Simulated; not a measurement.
Steps from a short run of molecular dynamics on a 2×2×1 supercell (16 atoms) of BP (wurtzite), relaxed with r2SCAN; forces from PBEsol, 3×3×4 mesh, Fermi-Dirac smearing of 0.039 eV, a Langevin thermostat at fixed volume, set at 450 K. Spin polarisation is off, nuclei are classical, and the run is far too short for thermal averages. The structure comes from a prototype and may be hypothetical.

Cell vectors in Å:
```
 6.3816  0.0000  0.0000
-3.1908  5.5267  0.0000
 0.0000  0.0000  5.2954
```

Question: At 3 fs the positions in Å are
```
B   -0.031   1.864   0.018
B    1.591   0.909   2.622
P    0.010   1.845   1.986
P    1.595   0.902   4.634
B   -1.609   4.598   0.023
B    0.019   3.670   2.651
P   -1.600   4.598   1.971
P   -0.007   3.689   4.617
B    3.194   1.869   0.021
B    4.777   0.923   2.681
P    3.194   1.837   1.989
P    4.794   0.920   4.625
B    1.571   4.625   0.020
B    3.194   3.682   2.628
P    1.605   4.601   2.002
P    3.183   3.700   4.619
```
What are the forces, and how far does the free energy (smearing included) lie above that of step 0, with the atoms on their sites?

Answer: 5.9 meV an atom; forces in eV/Å:
```
B    0.652  -0.389  -0.364
B    0.121   0.048   0.487
P   -0.395  -0.199   0.054
P   -0.143   0.604   0.074
B    0.146   0.045  -0.606
B   -0.316   0.271  -0.073
P    0.339  -0.133   0.266
P   -0.097   0.054   0.445
B   -0.061  -0.458  -0.509
B    0.318  -0.032  -0.545
P   -0.046  -0.001  -0.020
P   -0.473   0.357   0.612
B    0.297  -0.273  -0.237
B    0.035  -0.068   0.410
P   -0.202   0.254  -0.271
P   -0.176  -0.079   0.276
```

Question: At 9 fs the positions in Å are
```
B   -0.068   1.907   0.045
B    1.579   0.895   2.585
P    0.026   1.848   1.993
P    1.585   0.875   4.639
B   -1.633   4.582   0.043
B    0.044   3.644   2.642
P   -1.612   4.586   1.945
P   -0.028   3.700   4.599
B    3.205   1.912   0.038
B    4.767   0.924   2.724
P    3.197   1.836   1.996
P    4.802   0.927   4.628
B    1.525   4.643   0.026
B    3.200   3.661   2.593
P    1.620   4.591   2.036
P    3.159   3.734   4.597
```
What are the forces, and how far does the free energy (smearing included) lie above that of step 0, with the atoms on their sites?

Answer: 32.5 meV an atom; forces in eV/Å:
```
B    1.230  -1.026  -0.779
B    0.435  -0.015   1.064
P   -0.993  -0.493   0.001
P   -0.069   1.408   0.076
B    0.212   0.282  -1.438
B   -0.722   0.795   0.104
P    0.796  -0.249   0.807
P   -0.160   0.017   0.777
B   -0.331  -1.001  -0.974
B    0.664  -0.056  -1.236
P   -0.125  -0.358  -0.172
P   -0.947   0.725   1.257
B    0.742  -0.321  -0.122
B    0.062   0.220   1.047
P   -0.544   0.570  -0.979
P   -0.248  -0.496   0.569
```

Question: At 18 fs the positions in Å are
```
B   -0.060   1.920   0.043
B    1.593   0.868   2.611
P    0.042   1.848   2.004
P    1.568   0.876   4.662
B   -1.665   4.547  -0.013
B    0.030   3.656   2.607
P   -1.612   4.579   1.929
P   -0.054   3.705   4.572
B    3.195   1.921   0.015
B    4.775   0.932   2.695
P    3.194   1.830   1.996
P    4.792   0.942   4.666
B    1.510   4.659   0.023
B    3.219   3.631   2.578
P    1.629   4.597   2.059
P    3.124   3.773   4.562
```
What are the forces, and how far does the free energy (smearing included) lie above that of step 0, with the atoms on their sites?

Answer: 35.5 meV an atom; forces in eV/Å:
```
B    1.055  -1.119  -0.567
B    0.172   0.389   0.806
P   -0.936  -0.522  -0.273
P    0.169   1.217  -0.360
B    0.470   0.961  -0.390
B   -0.461   0.629   0.506
P    0.674  -0.365   0.293
P    0.183   0.020   0.813
B   -0.520  -0.753  -0.529
B    0.702  -0.054  -0.192
P   -0.103  -0.628  -0.476
P   -0.856   0.823   0.046
B    0.464  -0.403   0.040
B   -0.324   0.827   1.105
P   -0.487   0.351  -1.614
P   -0.203  -1.371   0.792
```

Question: At 21 fs the positions in Å are
```
B   -0.044   1.900   0.041
B    1.604   0.867   2.638
P    0.041   1.849   2.003
P    1.566   0.886   4.666
B   -1.667   4.549  -0.045
B    0.024   3.668   2.597
P   -1.607   4.577   1.927
P   -0.065   3.707   4.566
B    3.180   1.913   0.005
B    4.782   0.936   2.683
P    3.193   1.821   1.996
P    4.786   0.946   4.685
B    1.519   4.656   0.025
B    3.229   3.631   2.594
P    1.629   4.603   2.063
P    3.113   3.778   4.554
```
What are the forces, and how far does the free energy (smearing included) lie above that of step 0, with the atoms on their sites?

Answer: 30.4 meV an atom; forces in eV/Å:
```
B    0.775  -0.659  -0.536
B   -0.073   0.433   0.390
P   -0.649  -0.493  -0.172
P    0.212   0.933  -0.451
B    0.350   0.990   0.259
B   -0.337   0.399   0.568
P    0.517  -0.209   0.080
P    0.515  -0.179   0.831
B   -0.379  -0.505  -0.263
B    0.617  -0.067   0.161
P   -0.100  -0.355  -0.441
P   -0.752   0.642  -0.435
B    0.142  -0.323   0.019
B   -0.554   0.745   0.695
P   -0.273   0.169  -1.675
P   -0.010  -1.520   0.971
```

Question: At 24 fs the positions in Å are
```
B   -0.019   1.872   0.033
B    1.612   0.866   2.662
P    0.040   1.847   1.999
P    1.565   0.901   4.669
B   -1.659   4.556  -0.080
B    0.015   3.684   2.590
P   -1.596   4.574   1.924
P   -0.073   3.709   4.560
B    3.168   1.901   0.001
B    4.786   0.935   2.673
P    3.194   1.814   1.996
P    4.777   0.954   4.700
B    1.526   4.650   0.024
B    3.235   3.638   2.615
P    1.627   4.611   2.066
P    3.104   3.776   4.544
```
What are the forces, and how far does the free energy (smearing included) lie above that of step 0, with the atoms on their sites?

Answer: 28.5 meV an atom; forces in eV/Å:
```
B    0.245  -0.078  -0.420
B   -0.209   0.459  -0.020
P   -0.427  -0.368  -0.050
P    0.361   0.472  -0.579
B    0.029   0.950   0.846
B   -0.088   0.033   0.590
P    0.181   0.018  -0.063
P    0.865  -0.446   0.798
B   -0.255  -0.161  -0.063
B    0.566   0.007   0.417
P   -0.163  -0.015  -0.332
P   -0.491   0.314  -0.814
B   -0.065  -0.167   0.002
B   -0.629   0.500   0.089
P   -0.136  -0.031  -1.716
P    0.217  -1.487   1.314
```

Question: At 33 fs the positions in Å are
```
B    0.041   1.799   0.007
B    1.617   0.897   2.717
P    0.031   1.847   1.992
P    1.561   0.962   4.671
B   -1.659   4.624  -0.132
B    0.007   3.727   2.579
P   -1.557   4.568   1.906
P   -0.080   3.695   4.555
B    3.133   1.862  -0.020
B    4.801   0.914   2.664
P    3.203   1.786   1.994
P    4.756   0.970   4.740
B    1.535   4.630   0.018
B    3.223   3.669   2.660
P    1.643   4.646   2.048
P    3.072   3.739   4.531
```
What are the forces, and how far does the free energy (smearing included) lie above that of step 0, with the atoms on their sites?

Answer: 50.2 meV an atom; forces in eV/Å:
```
B   -1.694   1.606   0.499
B   -0.284  -0.024  -1.140
P    0.143  -0.027   0.090
P    0.956  -1.231  -1.178
B   -0.242  -0.296   1.366
B    0.622  -0.769   0.534
P   -1.068   0.857   0.264
P    0.837  -0.206   0.727
B    0.412   0.787   0.762
B    0.337   0.763   0.757
P   -0.440   0.993  -0.019
P    0.174  -0.703  -1.776
B   -0.434   0.175  -0.024
B   -0.108  -0.267  -1.466
P   -0.276  -1.060  -1.462
P    1.065  -0.599   2.068
```

The PBEsol dynamics run behind this (16 atoms in its input) took 3.2 min (wall time) on 4 threads of Arm Neoverse N1. Command: `dft run input.yaml --threads 4 --pin off --max-ram 3686MiB --backend cpu --events-out ev --progress --plain --runs-dir out`. The host was shared with other jobs. The program was a development build.
